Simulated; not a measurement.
# Rb3AuO: shifting one sublattice

Computed with an electronic-structure code (DFT LDA, scalar-relativistic, plane waves, PAW, unless a step's input says otherwise).

### Step 1. Starting point

The structure is cubic, space group Pm-3m (No. 221). The conventional cell has a = 5.501 Å, b = 5.501 Å, c = 5.501 Å, α = 90.00°, β = 90.00°, γ = 90.00°. Rb (site symmetry 4/mmm) is surrounded by 2 O at 2.75 Å. Au (site symmetry m-3m) is surrounded by 12 Rb at 3.89 Å. O (site symmetry m-3m) has 6 Rb at 2.75 Å as nearest neighbours.

As a file:

```
Rb Au O
1.0
     5.50100    0.00000    0.00000
     0.00000    5.50100    0.00000
     0.00000    0.00000    5.50100
Rb Au O
3 1 1
Direct
  0.50000 0.50000 0.00000
  0.00000 0.50000 0.50000
  0.50000 0.00000 0.50000
  0.00000 0.00000 0.00000
  0.50000 0.50000 0.50000
```

The structure comes from the Crystallography Open Database.

### Step 2. A first look on a coarse mesh

Contents of input.yaml:

```yaml
crystal:
  lattice:
    - [5.501, 0.0, 0.0]
    - [0.0, 5.501, 0.0]
    - [0.0, 0.0, 5.501]
  atoms:
    - { symbol: Rb, position: [0.5, 0.5, 0.0] }
    - { symbol: Rb, position: [0.0, 0.5, 0.5] }
    - { symbol: Rb, position: [0.5, 0.0, 0.5] }
    - { symbol: Au, position: [0.0, 0.0, 0.0] }
    - { symbol: O, position: [0.5, 0.5, 0.5] }
basis:
  ecutwfc: 420
kpoints:
  mp_grid: { grid: [4, 4, 4] }
hamiltonian:
  xc: lda
scf:
  occupations: { method: gaussian, width: 0.1 }
output:
  forces: true
  stress: true
  eigenvalues: true
```

Q: Estimate wall time and peak memory on 1 thread of an x86-64 CPU, shared host.

About 2.4 s, with a peak of 0.44 GiB.
